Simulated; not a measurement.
# MoIr: one candidate structure, part 2 of 3

Aim: relax MoIr from this start, nickel arsenide type (P6_3/mmc, No. 194), and see where it ends.

DFT PBE, scalar-relativistic, plane waves, PAW.

### 3 Coarse relaxation

Input file input.yaml:

```yaml
crystal:
  lattice:
    - [3.6060023221, 0.0, 0.0]
    - [-1.8030011611, 3.122889617, 0.0]
    - [0.0, 0.0, 5.1514323208]
  atoms:
    - { symbol: Mo, position: [0.0, 0.0, 0.0] }
    - { symbol: Mo, position: [0.0, 0.0, 0.5] }
    - { symbol: Ir, position: [0.3333333333, 0.6666666667, 0.25] }
    - { symbol: Ir, position: [0.6666666667, 0.3333333333, 0.75] }
basis:
  ecutwfc: 420
kpoints:
  mp_grid: { grid: [6, 6, 4] }
hamiltonian:
  xc: pbe
scf:
  occupations: { method: gaussian, width: 0.1 }
  lower_state_search: "off"
output:
  forces: true
  stress: true
  eigenvalues: true
relax:
  adjacent_minimum: "off"
  f_tol: 0.04
  max_steps: 70
  cell: { stress_tol: 0.4 }
```

The run is started by

```bash
$ dft run input.yaml --threads 1 --pin off --max-ram 2560MiB --backend cpu --events-out ev --progress --plain --runs-dir out
```

Log:

```text
Warning: RAYON_NUM_THREADS=1 ignored (pool sized by the plan → 1); use --threads N
Engine: dft, x86_64-unknown-linux-gnu
Pseudopotentials: kind: paw
Pseudopotential: Mo, paw, valence charge 14, recommended cutoff 420 eV (normal), Mo.paw
Pseudopotential: Ir, paw, valence charge 17, recommended cutoff 420 eV (normal), Ir.paw
Functional definition: PBE
  parameter kappa = 0.804
  parameter beta = 0.06672455060314922
  exchange = pbe_x(kappa = kappa, mu = beta*pi^2/3)
  correlation = pbe_c(beta = beta)
Crystal: 4 atoms, lattice volume = 58.011 Å³
Basis set: ecut = 420 eV, 1133 PW (Γ), exchange–correlation on 50×50×72 points (8 copies of the dense FFT grid, shifted against one another)
Bands: 38, of which v1, the nominal top of the filled ones, is band 31 counted from 1 (30 counted from 0)
Symmetry: 24 space group operations
Space group: P63/mmc (ITA 194), of the structure as read, at distance tolerance 3.9e-5 Å
k-points: 21 of 144
Non-local potential: Mo, projectors of the file, l = 0: 3, l = 1: 2, l = 2: 2, l = 3: 1
Non-local potential: Ir, projectors of the file, l = 0: 3, l = 1: 2, l = 2: 2, l = 3: 1
PAW form: soft (Blöchl's): semilocal exchange-correlation on the pseudo side does not see the compensation charge
PAW one-centre angular grid: Mo, 590 points (default); XC on 64 Gauss nodes
PAW one-centre angular grid: Ir, 590 points (default); XC on 64 Gauss nodes
Initial density: superposition of atomic densities (neutral atoms: chi_scale 0, normalization atom), corrected by the library's trained network
Initial wavefunctions: pseudopotential atomic-orbital guess
Functional: x = pbe(κ = 0.804, μ = 0.2195149727645171), c = pbe(β = 0.06672455060314922)
SCF iter   1: F=—  HF=-33778.075833 eV  |F-HF|=—  |Δ(HF+E_count)|=         —  Δρ=1.29e-2  dr2=5.12e-2  ethr=1.77e-3  ⟨swp⟩=5.6  Hψ=2925  notcnv=0
preconditioner: auto → Resta (q_TF=auto, 2.759 Å⁻¹)  ε∞=20.9  [insulator: Δε(μ)=0.101 eV  Ē_g=5.991 eV  σ=0.100 eV  W_gap=0.52  n_scr=22 (ndim 8)  ℏωp=26.7 eV  f_vac=0.000  D(μ)=3.48/eV (n_scr^D=34)  ε∞_Penn≈20.9]
SCF iter   2: F=—  HF=-33778.067569 eV  |F-HF|=—  |Δ(HF+E_count)|=   8.26e-3  Δρ=6.95e-3  dr2=1.46e-2  ethr=8.26e-5  ⟨swp⟩=1.4  Hψ=979  notcnv=0  defer=2
SCF iter   3: F=—  HF=-33778.064599 eV  |F-HF|=—  |Δ(HF+E_count)|=   2.97e-3  Δρ=7.27e-4  dr2=1.55e-4  ethr=2.36e-5  ⟨swp⟩=2.4  Hψ=1161  notcnv=0  defer=2
SCF iter   4: F=—  HF=-33778.064621 eV  |F-HF|=—  |Δ(HF+E_count)|=   2.19e-5  Δρ=1.09e-4  dr2=5.69e-6  ethr=2.50e-7  ⟨swp⟩=1.8  Hψ=1037  notcnv=0  defer=2
SCF iter   5: F=—  HF=-33778.064623 eV  |F-HF|=—  |Δ(HF+E_count)|=   1.66e-6  Δρ=2.79e-5  dr2=3.57e-7  ethr=9.18e-9  ⟨swp⟩=2.3  Hψ=1192  notcnv=0  defer=2
SCF iter   6: F=-33778.064623 eV  HF=-33778.064623 eV  |F-HF|=1.05e-9  |Δ(HF+E_count)|=   4.31e-8  Δρ=5.19e-6  dr2=1.31e-8  ethr=1.61e-10  ⟨swp⟩=7.7  Hψ=3010  notcnv=0
SCF 1 converged in 6 iterations: F = -33778.064623 eV  dr2 = 1.31e-8
relax step   1: F+E_penalty+E_count = -33778.06462265 eV  Δ(F+E_penalty+E_count) = +0.000e0 eV  max|allowed force component| = 7.170e-17 eV/Å  Δτ_max = 0.0000 Å  P = +68.082 GPa  Ω = 58.011 Å³  (6 SCF iters, dr2 threshold 1.00e-7 eV, accepted)
Crystal: 4 atoms, lattice volume = 66.906 Å³
Basis set: ecut = 420 eV, 1279 PW (Γ), exchange–correlation on 50×50×72 points (8 copies of the dense FFT grid, shifted against one another)
Initial density: handed on by an earlier stage of this run
Initial wavefunctions: those handed on with the density
iter 1 solved again at ethr=5.16e-5 eV; its pass at ethr=3.10e-3 eV (dr2=3.20e-2 eV) is discarded
SCF iter   1: F=—  HF=-33780.163178 eV  |F-HF|=—  |Δ(HF+E_count)|=         —  Δρ=7.94e-3  dr2=3.18e-2  ethr=5.16e-5  ⟨swp⟩=1.1  Hψ=4030  notcnv=0
preconditioner: auto → Kerker (q_TF=auto, 2.694 Å⁻¹)  [metal: Δε(μ)=0.043 eV  Ē_g=5.061 eV  σ=0.100 eV  W_gap=0.24  n_scr=22 (ndim 8)  ℏωp=24.9 eV  f_vac=0.000  D(μ)=5.83/eV (n_scr^D=60)]
SCF iter   2: F=—  HF=-33780.164154 eV  |F-HF|=—  |Δ(HF+E_count)|=   9.76e-4  Δρ=4.51e-3  dr2=1.12e-2  ethr=5.12e-5  ⟨swp⟩=1.0  Hψ=798  notcnv=0
SCF iter   3: F=—  HF=-33780.163635 eV  |F-HF|=—  |Δ(HF+E_count)|=   5.19e-4  Δρ=9.31e-4  dr2=7.67e-4  ethr=1.81e-5  ⟨swp⟩=2.1  Hψ=1119  notcnv=0
SCF iter   4: F=—  HF=-33780.163598 eV  |F-HF|=—  |Δ(HF+E_count)|=   3.74e-5  Δρ=1.88e-4  dr2=2.61e-5  ethr=1.24e-6  ⟨swp⟩=2.3  Hψ=1113  notcnv=0
SCF iter   5: F=—  HF=-33780.163630 eV  |F-HF|=—  |Δ(HF+E_count)|=   3.29e-5  Δρ=5.81e-5  dr2=3.13e-6  ethr=4.22e-8  ⟨swp⟩=2.2  Hψ=1130  notcnv=0
SCF iter   6: F=-33780.163631 eV  HF=-33780.163631 eV  |F-HF|=8.54e-9  |Δ(HF+E_count)|=   5.02e-7  Δρ=7.86e-6  dr2=2.62e-8  ethr=6.45e-10  ⟨swp⟩=5.3  Hψ=2973  notcnv=0
SCF 2 converged in 6 iterations: F = -33780.163631 eV  dr2 = 2.62e-8
relax step   2: F+E_penalty+E_count = -33780.16363095 eV  Δ(F+E_penalty+E_count) = -2.099e0 eV  max|allowed force component| = 1.272e-16 eV/Å  Δτ_max = 0.0000 Å  P = +13.839 GPa  Ω = 66.906 Å³  energy of the carried Pulay correction = -4.095e-3 eV  (6 SCF iters, dr2 threshold 4.00e-7 eV, accepted)
Crystal: 4 atoms, lattice volume = 69.649 Å³
Basis set: ecut = 420 eV, 1351 PW (Γ), exchange–correlation on 50×50×72 points (8 copies of the dense FFT grid, shifted against one another)
iter 1 solved again at ethr=1.07e-5 eV; its pass at ethr=3.10e-3 eV (dr2=6.66e-3 eV) is discarded
SCF iter   1: F=—  HF=-33780.324340 eV  |F-HF|=—  |Δ(HF+E_count)|=         —  Δρ=4.06e-3  dr2=6.63e-3  ethr=1.07e-5  ⟨swp⟩=1.1  Hψ=4040  notcnv=0
preconditioner: auto → Kerker (q_TF=auto, 2.676 Å⁻¹)  [metal: Δε(μ)=0.036 eV  Ē_g=4.798 eV  σ=0.100 eV  W_gap=0.20  n_scr=22 (ndim 8)  ℏωp=24.4 eV  f_vac=0.000  D(μ)=6.60/eV (n_scr^D=96)]
SCF iter   2: F=—  HF=-33780.323899 eV  |F-HF|=—  |Δ(HF+E_count)|=   4.40e-4  Δρ=2.22e-3  dr2=2.46e-3  ethr=1.07e-5  ⟨swp⟩=1.0  Hψ=798  notcnv=0
SCF iter   3: F=—  HF=-33780.323736 eV  |F-HF|=—  |Δ(HF+E_count)|=   1.63e-4  Δρ=2.80e-4  dr2=5.79e-5  ethr=3.97e-6  ⟨swp⟩=1.1  Hψ=801  notcnv=0
SCF iter   4: F=—  HF=-33780.323759 eV  |F-HF|=—  |Δ(HF+E_count)|=   2.25e-5  Δρ=5.79e-5  dr2=3.02e-6  ethr=9.34e-8  ⟨swp⟩=1.3  Hψ=899  notcnv=0
SCF iter   5: F=—  HF=-33780.323759 eV  |F-HF|=—  |Δ(HF+E_count)|=   3.32e-7  Δρ=1.98e-5  dr2=4.44e-7  ethr=4.86e-9  ⟨swp⟩=2.2  Hψ=1064  notcnv=0
SCF iter   6: F=-33780.323759 eV  HF=-33780.323759 eV  |F-HF|=1.35e-9  |Δ(HF+E_count)|=   3.81e-8  Δρ=4.94e-6  dr2=1.90e-8  ethr=6.45e-10  ⟨swp⟩=4.0  Hψ=2381  notcnv=0
the search or the solves at the SCF's close seem to have found levels that the self-consistency loop had missed (the run counts 1). By its estimate they hold under 1e-12 electrons; where the run keeps them, the occupations were computed again with them
SCF 3 converged in 6 iterations: F = -33780.323759 eV  dr2 = 1.90e-8
relax step   3: F+E_penalty+E_count = -33780.32375898 eV  Δ(F+E_penalty+E_count) = -1.601e-1 eV  max|allowed force component| = 1.295e-16 eV/Å  Δτ_max = 0.0000 Å  P = +3.448 GPa  Ω = 69.649 Å³  energy of the carried Pulay correction = -5.226e-3 eV  (6 SCF iters, dr2 threshold 4.00e-7 eV, accepted)
Crystal: 4 atoms, lattice volume = 70.739 Å³
Basis set: ecut = 420 eV, 1397 PW (Γ), exchange–correlation on 50×50×72 points (8 copies of the dense FFT grid, shifted against one another)
iter 1 solved again at ethr=1.14e-5 eV; its pass at ethr=3.10e-3 eV (dr2=7.07e-3 eV) is discarded
SCF iter   1: F=—  HF=-33780.347325 eV  |F-HF|=—  |Δ(HF+E_count)|=         —  Δρ=3.64e-3  dr2=6.15e-3  ethr=1.14e-5  ⟨swp⟩=1.9  Hψ=3616  notcnv=0
preconditioner: auto → Kerker (q_TF=auto, 2.669 Å⁻¹)  [metal: Δε(μ)=0.052 eV  Ē_g=4.711 eV  σ=0.100 eV  W_gap=0.28  n_scr=22 (ndim 8)  ℏωp=24.2 eV  f_vac=0.000  D(μ)=6.05/eV (n_scr^D=72)]
SCF iter   2: F=—  HF=-33780.346584 eV  |F-HF|=—  |Δ(HF+E_count)|=   7.42e-4  Δρ=1.91e-3  dr2=2.02e-3  ethr=9.91e-6  ⟨swp⟩=1.0  Hψ=798  notcnv=0
SCF iter   3: F=—  HF=-33780.346315 eV  |F-HF|=—  |Δ(HF+E_count)|=   2.69e-4  Δρ=2.11e-4  dr2=3.22e-5  ethr=3.26e-6  ⟨swp⟩=1.2  Hψ=805  notcnv=0
SCF iter   4: F=—  HF=-33780.346329 eV  |F-HF|=—  |Δ(HF+E_count)|=   1.40e-5  Δρ=3.42e-5  dr2=7.83e-7  ethr=5.19e-8  ⟨swp⟩=2.3  Hψ=1205  notcnv=0
iter 5 did not close the SCF: its close was put off for the readings that it lacked (scf_convergence_deferred on its scf_iter line)
SCF iter   5: F=-33780.346329 eV  HF=-33780.346329 eV  |F-HF|=1.21e-8  |Δ(HF+E_count)|=   8.23e-8  Δρ=7.59e-6  dr2=2.08e-8  ethr=1.26e-9  ⟨swp⟩=1.7  Hψ=938  notcnv=0
SCF iter   6: F=-33780.346329 eV  HF=-33780.346329 eV  |F-HF|=6.55e-10  |Δ(HF+E_count)|=   1.20e-8  Δρ=1.71e-6  dr2=2.55e-9  ethr=3.35e-11  ⟨swp⟩=1.9  Hψ=2269  notcnv=0
SCF 4 converged in 6 iterations: F = -33780.346329 eV  dr2 = 2.55e-9
relax step   4: F+E_penalty+E_count = -33780.34632864 eV  Δ(F+E_penalty+E_count) = -2.257e-2 eV  max|allowed force component| = 9.946e-17 eV/Å  Δτ_max = 0.0000 Å  P = -0.081 GPa  Ω = 70.739 Å³  energy of the carried Pulay correction = -5.650e-3 eV  (6 SCF iters, dr2 threshold 4.00e-7 eV, accepted)
Crystal: 4 atoms, lattice volume = 70.842 Å³
iter 1 solved again at ethr=4.53e-6 eV; its pass at ethr=3.10e-3 eV (dr2=2.81e-3 eV) is discarded
SCF iter   1: F=—  HF=-33780.349173 eV  |F-HF|=—  |Δ(HF+E_count)|=         —  Δρ=1.98e-3  dr2=2.56e-3  ethr=4.53e-6  ⟨swp⟩=2.0  Hψ=3958  notcnv=0
preconditioner: auto → Kerker (q_TF=auto, 2.668 Å⁻¹)  [metal: Δε(μ)=0.060 eV  Ē_g=4.708 eV  σ=0.100 eV  W_gap=0.32  n_scr=22 (ndim 8)  ℏωp=24.2 eV  f_vac=0.000  D(μ)=5.44/eV (n_scr^D=60)]
SCF iter   2: F=—  HF=-33780.348909 eV  |F-HF|=—  |Δ(HF+E_count)|=   2.64e-4  Δρ=1.07e-3  dr2=8.16e-4  ethr=4.12e-6  ⟨swp⟩=1.0  Hψ=798  notcnv=0
SCF iter   3: F=—  HF=-33780.348803 eV  |F-HF|=—  |Δ(HF+E_count)|=   1.06e-4  Δρ=1.09e-4  dr2=5.92e-6  ethr=1.32e-6  ⟨swp⟩=1.6  Hψ=906  notcnv=0
SCF iter   4: F=—  HF=-33780.348800 eV  |F-HF|=—  |Δ(HF+E_count)|=   3.07e-6  Δρ=1.61e-5  dr2=1.61e-7  ethr=9.55e-9  ⟨swp⟩=2.2  Hψ=1285  notcnv=0
iter 5 did not close the SCF: its close was put off for the readings that it lacked (scf_convergence_deferred on its scf_iter line)
SCF iter   5: F=-33780.348800 eV  HF=-33780.348800 eV  |F-HF|=6.62e-10  |Δ(HF+E_count)|=   1.04e-8  Δρ=4.05e-6  dr2=1.43e-8  ethr=2.60e-10  ⟨swp⟩=2.0  Hψ=1145  notcnv=0
SCF iter   6: F=-33780.348800 eV  HF=-33780.348800 eV  |F-HF|=2.47e-10  |Δ(HF+E_count)|=  8.80e-10  Δρ=1.48e-6  dr2=2.17e-9  ethr=2.31e-11  ⟨swp⟩=1.1  Hψ=2001  notcnv=0
SCF 5 converged in 6 iterations: F = -33780.348800 eV  dr2 = 2.17e-9
relax step   5: F+E_penalty+E_count = -33780.34879975 eV  Δ(F+E_penalty+E_count) = -2.471e-3 eV  max|allowed force component| = 5.782e-18 eV/Å  Δτ_max = 0.0000 Å  P = -0.363 GPa  Ω = 70.842 Å³  energy of the carried Pulay correction = -5.680e-3 eV  (6 SCF iters, dr2 threshold 4.00e-7 eV, accepted)
Basis set: ecut = 420 eV, 1397 PW (Γ), exchange–correlation on 54×54×72 points (8 copies of the dense FFT grid, shifted against one another)
Initial wavefunctions: pseudopotential atomic-orbital guess (no wavefunctions were taken with the density)
iter 1 solved again at ethr=1.89e-7 eV; its pass at ethr=3.10e-3 eV (dr2=1.17e-4 eV) is discarded
SCF iter   1: F=—  HF=-33780.355831 eV  |F-HF|=—  |Δ(HF+E_count)|=         —  Δρ=9.89e-4  dr2=3.05e-5  ethr=1.89e-7  ⟨swp⟩=3.3  Hψ=4672  notcnv=0
preconditioner: auto → Kerker (q_TF=auto, 2.668 Å⁻¹)  [metal: Δε(μ)=0.060 eV  Ē_g=4.712 eV  σ=0.100 eV  W_gap=0.33  n_scr=22 (ndim 8)  ℏωp=24.2 eV  f_vac=0.000  D(μ)=5.52/eV (n_scr^D=60)]
SCF iter   2: F=—  HF=-33780.357058 eV  |F-HF|=—  |Δ(HF+E_count)|=   1.23e-3  Δρ=5.07e-4  dr2=7.55e-6  ethr=4.93e-8  ⟨swp⟩=1.5  Hψ=824  notcnv=0
SCF iter   3: F=—  HF=-33780.357486 eV  |F-HF|=—  |Δ(HF+E_count)|=   4.28e-4  Δρ=2.35e-5  dr2=4.65e-8  ethr=1.22e-8  ⟨swp⟩=2.5  Hψ=1108  notcnv=0
SCF iter   4: F=—  HF=-33780.357489 eV  |F-HF|=—  |Δ(HF+E_count)|=   2.58e-6  Δρ=2.85e-6  dr2=1.37e-9  ethr=7.50e-11  ⟨swp⟩=2.2  Hψ=1148  notcnv=0
iter 5 did not close the SCF: its close was put off for the readings that it lacked (scf_convergence_deferred on its scf_iter line)
SCF iter   5: F=-33780.357489 eV  HF=-33780.357489 eV  |F-HF|=7.28e-12  |Δ(HF+E_count)|=   8.08e-9  Δρ=3.02e-7  dr2=4.07e-11  ethr=2.22e-12  ⟨swp⟩=2.0  Hψ=1107  notcnv=0
SCF iter   6: F=-33780.357489 eV  HF=-33780.357489 eV  |F-HF|=1.46e-11  |Δ(HF+E_count)|=  2.91e-11  Δρ=6.06e-8  dr2=2.91e-12  ethr=1.00e-12  ⟨swp⟩=2.0  Hψ=2188  notcnv=0
SCF 6 converged in 6 iterations: F = -33780.357489 eV  dr2 = 2.91e-12
relax step   6: F+E_penalty+E_count = -33780.35748860 eV  Δ(F+E_penalty+E_count) = -8.689e-3 eV  max|allowed force component| = 1.619e-17 eV/Å  Δτ_max = 0.0000 Å  P = -0.115 GPa  Ω = 70.842 Å³  stress off target by 2.89e-1 GPa  SCF on the basis re-selected at this cell (its energy is not comparable with the rows above)  (6 SCF iters)
basis re-selected at this cell: Δ(F+E_penalty+E_count) = -8.689e-3 eV, ΔP = +0.248 GPa vs the last step (what re-selecting the basis moved, of the pressure what is left beyond the Pulay correction that the steps carried, after the strain that the cell walked since its last selection, with what the two solves' SCF thresholds leave and, on support functions, any second-order correction that the steps lacked; it is no measure of the basis error at this ecutwfc). The dense FFT grid was sized anew with the basis: this SCF ran on 27×27×36 points, the steps before it on 25×25×36, so part of this shift can come from that change (see relax.cell in the input reference). This SCF's stress stands 2.89e-1 GPa from its target on what of the cell is left free (relax.cell.stress_tol is 4.00e-1 GPa) and its largest allowed force component is 1.62e-17 eV/Å (relax.f_tol is 4.00e-2 eV/Å): within both
SCF converged after 6 iterations
Free energy (F): -33780.357489 eV
Harris-Foulkes:  -33780.357489 eV  (|F-HF|=1.46e-11)
Internal energy: -33780.329880 eV  (E = F + TS)
E sigma→0 (E₀):  -33780.343684 eV
Entropy (-TS):   -0.027608 eV (-6.902 meV/atom)
Fermi energy:    18.696594 eV
--- Per-component energies (eV) ---
  E_band       = -554.471705
  E_kinetic    = 2123.665143
  E_local      = -4840.858114  (includes V_loc(G=0)·N_el)
  E_nonlocal   = 436.002482
  E_hartree    = 1766.913141
  E_xc         = -899.306280
  E_vxc        = -1053.287407  (∫ρ·V_xc dr)
  E_paw        = -24850.630182  (= ΣΔE_a)
  E_vpaw       = -753.820315  (= ΣTr[D̂ρ^β])
  E_aug_tail   = 0.000228  (compensation charges beyond the density's cutoff)
  E_ewald      = -7516.116300
  E_smearing   = -0.027608  (= −TS)
  E_closure    = -0.000000  (closes the sum)
  Σ components = -33780.357489   (vs F -33780.357489, Δ=0.00e0)
--- Forces (eV/Å), atoms counted from 1 ---
  atom   1  Mo    -0.00000000     0.00000000     0.00000000
  atom   2  Mo    -0.00000000     0.00000000     0.00000000
  atom   3  Ir     0.00000000     0.00000000     0.00000000
  atom   4  Ir    -0.00000000    -0.00000000     0.00000000
  max |Σ_I F_I| component: 9.25e-18 eV/Å
--- Stress (GPa, compression-positive) ---
       -0.028127      -0.000000       0.000000
       -0.000000      -0.028127       0.000000
        0.000000       0.000000      -0.289297
  P = ⅓ Tr σ = -0.1152 GPa (-1.152 kbar)
--- Band table (eV; the first three rows and the last of 21) ---
  k-point 0: bands = ["-73.2636", "-73.2622", "-42.5244", "-42.3716", "-30.2287", "-30.2287", "-30.2222", "-30.2222", "-30.0796", "-30.0492", "-17.2102", "-16.5810", "-16.5810", "-16.4527", "-16.4527", "-15.9849", "10.9983", "13.5611", "13.5611", "13.9294", "13.9507", "13.9507", "14.7007", "15.9639", "15.9639", "16.3912", "16.8876", "16.8876", "17.2309", "17.2309", "18.8335", "19.6757", "20.1703", "20.1703", "20.8267", "20.8267", "22.6967", "22.6967"]
  k-point 1: bands = ["-73.2634", "-73.2624", "-42.5023", "-42.3943", "-30.2278", "-30.2278", "-30.2231", "-30.2231", "-30.0752", "-30.0538", "-17.0404", "-16.5625", "-16.5625", "-16.4718", "-16.4718", "-16.1750", "11.4583", "13.8541", "13.8541", "14.1512", "14.1512", "14.2093", "14.3477", "15.5304", "15.5304", "15.6322", "15.7277", "15.7277", "18.6202", "18.6202", "18.8644", "20.1753", "20.2434", "20.2434", "20.8316", "20.8316", "22.0827", "22.0827"]
  k-point 2: bands = ["-73.2629", "-73.2629", "-42.4486", "-42.4486", "-30.2254", "-30.2254", "-30.2254", "-30.2254", "-30.0646", "-30.0646", "-16.6177", "-16.6177", "-16.5174", "-16.5174", "-16.5174", "-16.5174", "12.6994", "12.6994", "14.6246", "14.6246", "14.6246", "14.6246", "14.7517", "14.7517", "14.7517", "14.7517", "15.1102", "15.1102", "19.3796", "19.3796", "20.0039", "20.0039", "20.0039", "20.0039", "21.0295", "21.0295", "21.0295", "21.0295"]
  k-point 20: bands = ["-73.2627", "-73.2627", "-42.4481", "-42.4481", "-30.2345", "-30.2345", "-30.2251", "-30.2251", "-30.0687", "-30.0687", "-16.6051", "-16.6051", "-16.5511", "-16.5511", "-16.5135", "-16.5135", "14.6340", "14.6340", "14.7424", "14.7424", "15.0215", "15.0215", "15.2387", "15.2387", "15.6727", "15.6727", "16.6225", "16.6225", "16.6800", "16.6800", "18.8321", "18.8321", "19.5033", "19.5033", "20.2806", "20.2806", "21.9664", "21.9664"]
--- Relaxed structure (5 steps of the walk, 5 accepted, 1 SCFs on fresh bases) ---
  F+E_penalty+E_count = -33780.35748860 eV   max|allowed force component| = 1.619e-17 eV/Å   (the final SCF, on the basis selected at the relaxed cell)
  cell:  # Å, volume = 70.8423 Å³
    - [3.926517055682111, 3.143338234781023e-11, 0.0]
    - [-1.9632585278682775, 3.400463518597869, 0.0]
    - [0.0, 0.0, 5.30575148781105]
  atoms:
    - { symbol: Mo, position: [-7.6486325709116124e-34, -1.704395311097349e-34, 9.346575012792487e-36] }
    - { symbol: Mo, position: [-5.595804229994423e-34, -1.4875817732998942e-34, 0.5] }
    - { symbol: Ir, position: [0.3333333333333333, 0.6666666666666669, 0.25] }
    - { symbol: Ir, position: [0.6666666666666667, 0.3333333333333333, 0.75] }
```

Wall time 22 s (1 thread of Intel Xeon Platinum 8259CL at 2.50GHz (Skylake/Cascade Lake), shared host); peak memory 0.43 GiB.

The steps of the relaxation:

```
step  E - E(step 1) (eV/cell)  largest force component (eV/Å)  pressure (GPa)  volume (Å³)
   1                   0.0000                          0.0000           68.08        58.01
   2                  -2.0990                          0.0000           13.84        66.91
   3                  -2.2591                          0.0000            3.45        69.65
   4                  -2.2817                          0.0000           -0.08        70.74
   5                  -2.2842                          0.0000           -0.36        70.84
   6                  -2.2929                          0.0000           -0.12        70.84
```

Step 1 is the start. Step 6 repeats the geometry before it on a plane-wave basis chosen anew for that cell, so its energy need not be comparable with the rows above.

|  | before | after | change |
| --- | --- | --- | --- |
| a (Å) | 3.606 | 3.927 | +8.9 % |
| b (Å) | 3.606 | 3.927 | +8.9 % |
| c (Å) | 5.151 | 5.306 | +3.0 % |
| volume (Å³/atom) | 14.50 | 17.71 | +22.1 % |
| shortest distance (Å) | 2.448 | 2.627 | +7.3 % |
| space group (0.01 Å) | P6_3/mmc | P6_3/mmc | same |

Forces and stress were held to the start's 24 operations: a distortion of lower symmetry was not tested.

[end of part 2 of 3]
